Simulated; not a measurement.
V₃Te₈Mo: competing structures

The calculation used DFT PBE, scalar-relativistic, plane waves, PAW. Settings: cutoff 420 eV, Γ-centred meshes spaced at most about 0.3 Å⁻¹, and about 0.25 Å⁻¹ or finer for metals (2π included), Gaussian smearing. Spin is collinear.

Formation energies are uncorrected and refer to the elements' standard structures at the same level.

Temperature and zero-point effects are left out. Larger cells and other orderings weren't all tried, so the list isn't exhaustive. Weakly bound directions are ill-defined at this level, which has no dispersion term (P3m1, P-6m2, P-3m1), and this can change margins and order among such cells. Spin–orbit coupling, which can matter for Te, is left out. The reference form of Te is held partly by dispersion forces, which this level lacks. Another magnetic order may lie lower.

Invented guesses were relaxed alike, and ends that match in structure, energy and magnetic state were merged. ΔE counts from the first row. Coordination counts Te atoms around Mo and V (those within 1.25 times the shortest such distance or 1.15 times the sum of covalent radii). The ends were matched against large subsets of the Crystallography Open Database and the Materials Project, so a missing match doesn't prove that a structure is unreported.

```csv
#,reached from,type and space group,atoms,Å³/atom,coordination,ΔE (meV/atom),gap on mesh (eV),moments,in databases
1,"V and Mo ordered on 2H molybdenite sites, changed on relaxing",P3m1 (No. 156),12,27.9,"V 6, Mo 6",0,0.07,"opposed, 1.0 μB",no match
2,V/Mo ordered on a cell of Te2Mo,P-6m2 (No. 187),12,31.3,"V 6, Mo 6",28,0.00,"parallel, 0.9 μB",no match
3,V and Mo ordered on cadmium iodide sites,P-3m1 (No. 164),12,27.8,"V 6, Mo 6",46,0.00,"opposed, 0.9 μB",no match
```

The lowest: Space group P3m1 (No. 156), trigonal, a = 3.593 Å, c = 29.901 Å. Around V on its first site lie 6 Te at 2.72 Å; V on its second site has 6 Te at 2.72 Å; V on its third site has 6 Te at 2.72 Å; Te on its first site is surrounded by 3 Mo at 2.74 Å; Mo has 6 Te at 2.74 Å; 7 more sites not described. Its energy over the elements is −0.298 eV/atom. It lies below the elements, which doesn't yet make it stable against other compounds or structures. An observed structure of this formula, if there is one, may be missing.

```yaml
crystal:
  lattice:
    - [3.59302, 0.00000, 0.00000]
    - [-1.79651, 3.11164, 0.00000]
    - [0.00000, 0.00000, 29.90115]
  atoms:
    - { symbol: V, position: [0.33333, 0.66667, 0.25012] }
    - { symbol: V, position: [0.66667, 0.33333, 0.50039] }
    - { symbol: V, position: [0.33333, 0.66667, 0.74944] }
    - { symbol: Te, position: [0.33333, 0.66667, 0.94004] }
    - { symbol: Te, position: [0.33333, 0.66667, 0.44173] }
    - { symbol: Te, position: [0.66667, 0.33333, 0.69078] }
    - { symbol: Te, position: [0.66667, 0.33333, 0.19147] }
    - { symbol: Te, position: [0.33333, 0.66667, 0.06008] }
    - { symbol: Te, position: [0.33333, 0.66667, 0.55903] }
    - { symbol: Te, position: [0.66667, 0.33333, 0.80810] }
    - { symbol: Te, position: [0.66667, 0.33333, 0.30878] }
    - { symbol: Mo, position: [0.66667, 0.33333, 0.00006] }
```

The second: Space group P-6m2 (No. 187), hexagonal, a = 7.156 Å, c = 8.470 Å. Around V lie 6 Te at 2.72 Å; around Te on a site of symmetry 3m lie 3 V at 2.72 Å; around Te on a site of symmetry m lie 2 V at 2.72 Å and 1 Mo at 2.74 Å; Mo is surrounded by 6 Te at 2.74 Å. Counting Te atoms around Mo and V, the first and the second both have V 6, Mo 6. Shaken at random and relaxed again, row 3 came back. Cells without such a test can be saddle points.

```
CELL_PARAMETERS angstrom
7.15625 0.00000 0.00000
-3.57813 6.19750 0.00000
0.00000 0.00000 8.46966
ATOMIC_POSITIONS crystal
V 0.49951 0.99902 0.00000
V 0.49951 0.50049 0.00000
V 0.00098 0.50049 0.00000
Te 0.66667 0.33333 0.79282
Te 0.66366 0.83183 0.79017
Te 0.16817 0.33633 0.79017
Te 0.16817 0.83183 0.79017
Te 0.66667 0.33333 0.20718
Te 0.66366 0.83183 0.20983
Te 0.16817 0.33633 0.20983
Te 0.16817 0.83183 0.20983
Mo 0.00000 0.00000 0.00000
```

Some types were kept out of the candidates beforehand, so the set may lack a known form.
